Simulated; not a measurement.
This run works on a generated trial structure, not on a known crystal.

Input and command of a plane-wave DFT calculation:

```yaml
crystal:
  lattice:
    - [4.49362566, -2.59439599, 0.0]
    - [4.49362566, 2.59439599, 0.0]
    - [0.0, 0.0, 4.83234354]
  atoms:
    - { symbol: Be, position: [0.0, 0.33333333, 0.0005917] }
    - { symbol: Be, position: [0.66666667, 0.0, 0.0005917] }
    - { symbol: Be, position: [0.0, 0.66666667, 0.5005917] }
    - { symbol: Be, position: [0.33333333, 0.0, 0.5005917] }
    - { symbol: Zn, position: [0.33333333, 0.66666667, 0.0005917] }
    - { symbol: Zn, position: [0.66666667, 0.33333333, 0.5005917] }
    - { symbol: O, position: [0.0, 0.33333333, 0.3797183] }
    - { symbol: O, position: [0.33333333, 0.66666667, 0.3797183] }
    - { symbol: O, position: [0.66666667, 0.0, 0.3797183] }
    - { symbol: O, position: [0.66666667, 0.33333333, 0.8797183] }
    - { symbol: O, position: [0.0, 0.66666667, 0.8797183] }
    - { symbol: O, position: [0.33333333, 0.0, 0.8797183] }
basis:
  ecutwfc: 420
kpoints:
  mp_grid: { grid: [6, 6, 4] }
hamiltonian:
  xc: pbe
scf:
  occupations: { method: gaussian, width: 0.1 }
  lower_state_search: "off"
output:
  forces: true
  stress: true
  eigenvalues: true
relax:
  adjacent_minimum: "off"
  f_tol: 0.04
  max_steps: 70
  cell: { stress_tol: 0.4 }
```

```bash
dft run input.yaml --threads 1 --pin off --max-ram 2560MiB --backend cpu --events-out ev --progress --plain --runs-dir out
```

Processor: Intel(R) Xeon(R) Processor @ 2.50GHz (Skylake/Cascade Lake), 1 thread, on a host shared with other jobs.

**Question.** Estimate time, memory and problem size.

**Answer.** About 6.3 min, peak memory 0.48 GiB. It solves 46 bands at 39 k points (after reduction by symmetry) with about 2021 plane waves (on the last cell), in 60 SCF iterations over 9 ionic steps.
